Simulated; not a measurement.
An input:

```yaml
crystal:
  lattice:
    - [-2.245591907, 2.245591907, 1.2260931812]
    - [2.245591907, -2.245591907, 1.2260931812]
    - [2.245591907, 2.245591907, -1.2260931812]
  atoms:
    - { symbol: Fe, position: [0.0, 0.0, 0.0], spin: 2.5 }
    - { symbol: Fe, position: [0.75, 0.25, 0.5], spin: 2.5 }
hamiltonian:
  xc: r2scan
  pseudopotentials:
    kind: paw
    paw:
      Fe: "pseudopotentials/Fe.paw"
basis:
  ecutwfc: 500
  fft_grid_basis: typed
kpoints:
  mp_grid: { grid: [14, 14, 10], shift: [0, 0, 0] }
magnetization:
  spin_polarized: true
scf:
  occupations: { method: fermi_dirac, width: 0.05 }
relax:
  max_steps: 60
  f_tol: 0.01
  cell: {}
```

Terminal output

```
Warning: crystal.symmetry: narrowed to the stabiliser of the k-point mesh — unitary ops 16 → 4; excluded 12 operations that carry a point of the 14×14×10 mesh (shift [0, 0, 0]) off the mesh (the run samples exactly the mesh kpoints.mp_grid names, as under crystal.symmetry.detect: false, and its converged state has the mesh's symmetry, not the crystal's; ε∞, the Born charges and the force constants of a linear response (`dielectric:` by the response, `phonons.method: dfpt`) are averaged over those of the crystal's operations that the state keeps within a tolerance, where `mesh_tensors`, `unaveraged_element` or `gamma_mean_max_change_ev_ang2` stands beside them; a row that `dielectric.field_direction` solves alone is averaged likewise, with nothing beside; a Γ-centred mesh of equal divisions is mapped onto itself by every operation and keeps the whole group, as does a half-shifted one under kpoints.further_shifts: images)
Engine: dft, x86_64-unknown-linux-gnu
Pseudopotentials: kind: paw
Pseudopotential: Fe, paw, valence charge 16, recommended cutoff 500 eV (meta_gga) 
Functional definition: r2SCAN
  parameter k0 = 0.174
  parameter k1 = 0.065
  parameter a1 = 4.9479
  exchange = r2scan_x(k0 = k0, k1 = k1, a1 = a1)
  correlation = r2scan_c
Crystal: 2 atoms, lattice volume = 24.731 Å³
Basis set: ecut = 500 eV, 617 PW (Γ), exchange–correlation on 100×100×100 points (64 copies of the dense FFT grid, shifted against one another)
Bands: 23, of which v1, the nominal top of the filled ones, is band 16 counted from 1 (15 counted from 0)
Symmetry: 4 space group operations
k-points: 534 of 1960
Non-local potential: Fe, projectors of the file, l = 0: 3, l = 1: 2, l = 2: 3, l = 3: 1
PAW form: soft (Blöchl's): semilocal exchange-correlation on the pseudo side does not see the compensation charge
PAW frozen core: Fe, regenerated for the run's functional (the file was generated under x = pbe(κ = 0.804, μ = 0.2195149727645171), c = pbe(β = 0.06672455060314922))
PAW one-centre angular grid: Fe, 590 points (default); XC on 160 Gauss nodes
Initial density: superposition of atomic densities (chi_scale 0.1, normalization cell)
Starting moments: Σ|m| = 5 μB on 2 of 2 sites
Initial wavefunctions: pseudopotential atomic-orbital guess
Functional: x = r2scan, c = r2scan; τ floored in thin density (d = 2e-4 eV/Å³)
SCF iter   1: F=—  HF=-8969.119472 eV  |F-HF|=—  |Δ(HF+E_count)|=         —  Δρ=8.90e-2 (↑1.52e-2 ↓8.90e-2)  dr2=1.07e0  dr2_τ=1.44e-2  dr2_m=5.24e-1  M=5.145 μB ∫|m|=5.215 μB  β_m=1.00  ethr=3.10e-3  ⟨swp⟩=4.9  Hψ=91405  notcnv=0
Mixer restart at iter 1: flushing history
SCF iter   2: F=—  HF=-8969.267151 eV  |F-HF|=—  |Δ(HF+E_count)|=   1.48e-1  Δρ=3.11e-2 (↑1.14e-2 ↓3.11e-2)  dr2=1.01e-1  dr2_τ=6.00e-3  dr2_m=6.48e-2  M=5.190 μB ∫|m|=5.381 μB  β_m=1.00  ethr=3.10e-3  ⟨swp⟩=2.9  Hψ=56080  notcnv=0  defer=1109  κ⁻¹=1.0e0(r=1)
SCF iter   3: F=—  HF=-8969.934932 eV  |F-HF|=—  |Δ(HF+E_count)|=         —  Δρ=3.17e-2 (↑1.29e-2 ↓3.17e-2)  dr2=1.37e-1  dr2_τ=1.05e-3  dr2_m=7.01e-2  M=5.482 μB ∫|m|=5.751 μB  β_m=1.00  ethr=3.15e-4  ⟨swp⟩=2.4  Hψ=42993  notcnv=0  defer=1109
Mixer restart at iter 3: flushing history
SCF iter   4: F=—  HF=-8971.074203 eV  |F-HF|=—  |Δ(HF+E_count)|=    1.14e0  Δρ=6.52e-2 (↑6.52e-2 ↓3.59e-2)  dr2=1.71e0  dr2_τ=2.46e-3  dr2_m=5.25e-2  M=5.529 μB ∫|m|=5.886 μB  β_m=1.00  ethr=1.56e-4  ⟨swp⟩=3.1  Hψ=57157  notcnv=0  defer=1225
...
Basis set: ecut = 500 eV, 599 PW (Γ), exchange–correlation on 80×80×128 points (64 copies of the dense FFT grid, shifted against one another)
Initial wavefunctions: pseudopotential atomic-orbital guess (no wavefunctions were taken with the density)
iter 1 solved again at ethr=4.53e-7 eV; its pass at ethr=3.10e-3 eV (dr2=1.45e-4 eV) is discarded
SCF iter   1: F=—  HF=-8971.626831 eV  |F-HF|=—  |Δ(HF+E_count)|=         —  Δρ=1.88e-3 (↑1.88e-3 ↓1.05e-3)  dr2=1.35e-4  dr2_τ=7.76e-5  dr2_m=7.09e-5  M=5.405 μB ∫|m|=5.965 μB  β_m=1.00  ethr=4.53e-7  ⟨swp⟩=3.1  Hψ=162510  notcnv=0
SCF iter   2: F=—  HF=-8971.629256 eV  |F-HF|=—  |Δ(HF+E_count)|=   2.43e-3  Δρ=1.04e-3 (↑1.04e-3 ↓9.61e-4)  dr2=8.16e-5  dr2_τ=1.28e-4  dr2_m=5.63e-6  M=5.404 μB ∫|m|=5.963 μB  β_m=1.00  ethr=4.22e-7  ⟨swp⟩=2.0  Hψ=42137  notcnv=0  κ⁻¹=1.0e0(r=1)
SCF iter   3: F=—  HF=-8971.630016 eV  |F-HF|=—  |Δ(HF+E_count)|=   7.60e-4  Δρ=8.05e-4 (↑8.05e-4 ↓7.69e-4)  dr2=5.23e-5  dr2_τ=8.07e-5  dr2_m=8.98e-7  M=5.404 μB ∫|m|=5.963 μB  β_m=1.00  ethr=2.55e-7  ⟨swp⟩=1.3  Hψ=25391  notcnv=0  κ⁻¹=2.6e-2(r=2)
Step cancelled. What follows is not a result of the run: it is the report of the last solve that finished, which converged after 5 SCF iterations.
Magnetization: 5.4051 μB (18.7025 up, 13.2975 down)
Absolute magnetization: 5.9665 μB (∫|ρ↑−ρ↓|, with the PAW one-centre terms)
Spin contamination: 0.2159 ħ² per cell (⟨S²⟩ above its minimum at these occupations)
Per-site moments (μB) at R_I (Å): [(2.8322957578138634, 1.0140771733710343), (2.8322957578138626, 1.0140771733710343)]
Free energy (F): -8971.575813 eV
Harris-Foulkes:  -8971.575813 eV  (|F-HF|=2.00e-8)
Internal energy: -8971.566844 eV  (E = F + TS)
E sigma→0 (E₀):  -8971.571329 eV
Entropy (-TS):   -0.008969 eV (-4.484 meV/atom)
Fermi energy:    17.824904 eV
--- Per-component energies (eV) ---
  E_band       = -492.463191
  E_kinetic    = 697.712409
  E_local      = -4245.754883  (includes V_loc(G=0)·N_el)
  E_nonlocal   = 447.863602
  E_hartree    = 1782.344830
  E_xc         = -225.688803
  E_vxc        = -335.044593  (∫ρ·V_xc dr)
  E_paw        = -2759.731173  (= ΣΔE_a)
  E_vpaw       = -646.040024  (= ΣTr[D̂ρ^β])
  E_aug_tail   = 0.001579  (compensation charges beyond the density's cutoff)
  E_vtau       = 24.128639  (kinetic-family band-sum trace: ∫τ·v_τ [+ j·A + Jᵃ·Aᵃ] dr)
  E_ewald      = -4667.735455
  E_core_change = -0.578950  (= ΣΔE_core)
  E_smearing   = -0.008969  (= −TS)
  E_closure    = 0.000000  (closes the sum)
  Σ components = -8971.575813   (vs F -8971.575813, Δ=0.00e0)
--- Forces (eV/Å), atoms counted from 1 ---
  atom   1  Fe     0.00002148    -0.00002148    -0.00000000
  atom   2  Fe    -0.00002148     0.00002148     0.00000000
  max |Σ_I F_I| component: 0.00e0 eV/Å
--- Stress (GPa, compression-positive) ---
       -0.229557      -0.002223       0.000344
       -0.002223      -0.229557       0.000344
        0.000436       0.000436      -0.210943
  P = ⅓ Tr σ = -0.2234 GPa (-2.234 kbar)
--- Band table (eV; the first three rows and the last of 1068) ---
  k-point 0 ↑: bands = ["-74.5076", "-74.4381", "-39.3669", "-39.1112", "-39.0288", "-38.9643", "-38.9387", "-38.9358", "9.0379", "12.4167", "14.3285", "14.3437", "14.8752", "15.0566", "15.1591", "15.1696", "15.7780", "15.8166", "16.6634", "17.6901", "23.9373", "37.1981", "41.6560"]
  k-point 1 ↑: bands = ["-74.5059", "-74.4398", "-39.3571", "-39.1097", "-39.0317", "-38.9743", "-38.9378", "-38.9355", "9.1368", "12.4057", "14.3150", "14.3255", "14.8836", "15.0112", "15.1669", "15.2125", "15.7424", "15.8506", "16.6548", "17.2732", "24.5386", "37.3186", "41.0298"]
  k-point 2 ↑: bands = ["-74.5009", "-74.4447", "-39.3271", "-39.1049", "-39.0394", "-39.0007", "-38.9357", "-38.9343", "9.4309", "12.3572", "14.2564", "14.3247", "14.9155", "14.9164", "15.1624", "15.2948", "15.6479", "15.9434", "16.3968", "16.6279", "26.0090", "37.6645", "39.2841"]
  k-point 533 ↓: bands = ["-70.0790", "-70.0790", "-35.0802", "-35.0802", "-34.7212", "-34.7212", "-34.6649", "-34.6649", "14.1707", "14.1707", "16.2276", "16.2276", "17.6470", "17.6470", "20.2102", "20.2102", "20.9288", "20.9288", "20.9485", "20.9485", "26.9285", "26.9285", "36.5282"]
End of that report.
Error: SIGTERM received: cancelled by the caller after 3 completed SCF iterations
```

The run was cut off at its time limit.

Time and hardware: the r2SCAN relaxation behind this (2 atoms in its input) was stopped at its time limit after 30 min of wall time on one thread of Intel Xeon Platinum 8259CL (Skylake/Cascade Lake). Command: `dft run input.yaml --threads 1 --pin off --max-ram 3584MiB --backend cpu --events-out ev --progress --plain --runs-dir out`. The host was shared with other jobs. The program was a development build.
